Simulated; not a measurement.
Computed with DFT PBE, scalar-relativistic, plane waves, PAW. Settings: cutoff 420 eV, Γ-centred meshes spaced at most about 0.3 Å⁻¹, and about 0.25 Å⁻¹ or finer for metals (2π included), Gaussian smearing. No spin polarisation in the final relaxations.

These are static total energies at zero pressure. All come from trial cells, and lower structures may exist.

Question: Which of these relaxed structures of GaSe5 is the lowest in energy?
A.

```
Ga Se
1.0
     3.71830    0.00000    0.00000
    -1.85915    3.22015    0.00000
     0.00000    0.00000   11.26394
Ga Se
1 5
Cartesian
  0.0000 0.0000 0.0000
  1.8592 1.0734 9.6900
  0.0000 0.0000 7.3980
  1.8592 1.0734 5.6320
  0.0000 0.0000 3.8659
  1.8592 1.0734 1.5739
```

B.

```
Ga Se
1.0
     6.42783    0.00000    0.00000
    -3.21391    5.56666    0.00000
     0.00000    0.00000    3.72493
Ga Se
1 5
Cartesian
  0.0000 0.0000 1.8625
  4.3321 0.0000 0.0000
  -2.1660 3.7517 0.0000
  1.0479 1.8150 0.0000
  0.0000 3.7111 1.8625
  3.2139 1.8556 1.8625
```

C.

```
Ga Se
1.0
     4.80648    0.00000    0.00000
    -2.40324    4.16253    0.00000
     0.00000    0.00000   12.35411
Ga Se
1 5
Direct
  0.00000 0.00000 0.00000
  0.33333 0.66667 0.50000
  0.66667 0.33333 0.50000
  0.00000 0.00000 0.50000
  0.00000 0.00000 0.82192
  0.00000 0.00000 0.17808
```

D.

```
Ga Se
1.0
     7.14509    0.00000    0.00000
    -3.57255    6.18783    0.00000
     0.00000    0.00000    3.64642
Ga Se
1 5
Direct
  0.00000 0.00000 0.00000
  0.50000 0.50000 0.50000
  0.66667 0.33333 0.00000
  0.00000 0.50000 0.50000
  0.33333 0.66667 0.00000
  0.50000 0.00000 0.50000
```

Answer: A. It has space group P-6m2 (No. 187); the next, B, with space group P-62m (No. 189), lies 65 meV/atom higher. Counting Se atoms around Ga (those within 1.25 times the shortest such distance or 1.15 times the sum of covalent radii, 1.27 where that leaves under three), the lowest and the next both have Ga 6. Even the lowest lies +0.14 eV/atom against the elements.

No dispersion correction is applied, so the spacing and binding between layers, chains or molecules are poorly described (P-6m2, P6/mmm at 41.2 Å³/atom), and this can change margins and order among such cells. In P-6m2, P-62m, P6/mmm at 26.9 Å³/atom, P6/mmm at 41.2 Å³/atom an odd number of electrons in the primitive cell allows no gap without spin; a larger cell or a magnetic state could open one. A magnetic state wasn't ruled out in cells without spin, among them P-6m2, P-62m, P6/mmm at 41.2 Å³/atom. Cells relaxed within their symmetry can be saddle points. Some types were kept out of the candidates beforehand, so the set may lack a known form.

Timing: 4 of the runs behind this (PBE cell relaxation; inputs of 6 atoms) needed 52 s to 3.7 min of wall time each, on one thread of Arm Neoverse V2. Launch command: `dft run input.yaml --threads 1 --pin off --max-ram 2560MiB --backend cpu --events-out ev --progress --plain --runs-dir out`. The hosts were shared, and the program was a development build.
